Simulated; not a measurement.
# (Ca,Mg)F2: orderings on the fluorite lattice

Small ordered supercells, each relaxed with r2SCAN in a PAW code; x is the share of Mg. They stand for particular orderings, not for the random alloy. All cells are spin-unpolarised, without nuclear motion, and some may be hypothetical.

- Ca3MgF8 (Cmmm, 12 atoms): space group Cmmm (No. 65), orthorhombic; a = 7.461 Å, b = 10.650 Å, c = 3.786 Å in the conventional setting, 12.54 Å³ an atom. Ca has 8 F at 2.29–2.35 Å; F has 1 Mg at 2.17 Å and 3 Ca at 2.34–2.36 Å; Ca has 8 F at 2.32–2.36 Å; F has 2 Mg at 2.26 Å and 2 Ca at 2.35 Å; F has 4 Ca at 2.29–2.32 Å; Mg has 8 F at 2.17–2.26 Å.
- CaMgF4 (P4/mmm, 6 atoms): space group P4/mmm (No. 123), tetragonal; a = 3.654 Å, c = 5.249 Å in the conventional setting, 11.68 Å³ an atom. Mg has 8 F at 2.20 Å; F has 2 Mg at 2.20 Å and 2 Ca at 2.30 Å; Ca has 8 F at 2.30 Å.
- CaMgF4 (R-3m, 6 atoms): space group R-3m (No. 166), trigonal; conventional cell a = 3.712 Å, c = 17.592 Å, 11.66 Å³ an atom. Around Mg lie 8 F at 2.07–2.23 Å; around F lie 1 Mg at 2.07 Å and 3 Ca at 2.31 Å; around F lie 3 Mg at 2.23 Å and 1 Ca at 2.32 Å; around Ca lie 8 F at 2.31–2.32 Å.
- CaMg3F8 (Cmmm, 12 atoms): the symmetry is Cmmm (No. 65, orthorhombic); a = 7.112 Å, b = 10.160 Å, c = 3.588 Å in the conventional setting, 10.80 Å³ an atom. Mg is surrounded by 8 F at 2.11–2.21 Å; F is surrounded by 3 Mg at 2.14–2.18 Å and 1 Ca at 2.29 Å; Ca is surrounded by 8 F at 2.28–2.29 Å; F is surrounded by 4 Mg at 2.17–2.21 Å; F is surrounded by 2 Mg at 2.11 Å and 2 Ca at 2.28 Å; Mg is surrounded by 8 F at 2.14–2.17 Å.

d is direct, i indirect.
```tsv
cell	x	volume (Å³/atom)	gap, PBE (eV)	gap, r2SCAN (eV)	gap, HSE06 (eV)
Ca3MgF8 (Cmmm, 12 atoms)	0.250	12.54	6.76 i (T → Γ)	7.47 i (T → Γ)	8.88 d (Γ)
CaMgF4 (P4/mmm, 6 atoms)	0.500	11.68	6.40 i (M → Γ)	7.15 i (M → Γ)	8.57 i (M → Γ)
CaMgF4 (R-3m, 6 atoms)	0.500	11.66	6.58 i (F → Γ)	7.33 i (F → Γ)	8.70 i (F → Γ)
CaMg3F8 (Cmmm, 12 atoms)	0.750	10.80	6.40 d (Γ)	7.19 d (Γ)	8.56 i (T → Γ)
```

**Question.** Which of the orderings at x = 0.500 has the lowest r2SCAN energy?

**Answer.** CaMgF4 (R-3m, 6 atoms); above it CaMgF4 (P4/mmm, 6 atoms) by 10 meV an atom.

The meshes of the hybrids are coarse, so their gaps aren't converged to the digits shown.

Wall-clock times with 6 to 12 atoms in the input: r2SCAN single point (4 runs), 6.5 to 9.8 s each on 2 threads, plus one NVIDIA H100 GPU for 2 of the runs; PBE band structure (4 runs), 4.2 to 18 s each on 2 threads, plus one NVIDIA H100 GPU for 2 of the runs; PBE relaxation (4 runs), 7.7 to 22 s each on 2 threads, plus one NVIDIA H100 GPU for 2 of the runs; r2SCAN relaxation (4 runs), 15 to 23 s each on 2 threads, plus one NVIDIA H100 GPU for 2 of the runs; HSE06 single point (4 runs), 15 to 49 s each on one NVIDIA H100 GPU, with 2 threads. They ran on 2 threads of AMD EPYC 7R13 (Zen 3), plus one NVIDIA H100 GPU for 12 of the runs. This isn't a like-for-like benchmark. The hosts were shared, and the program was a development build.
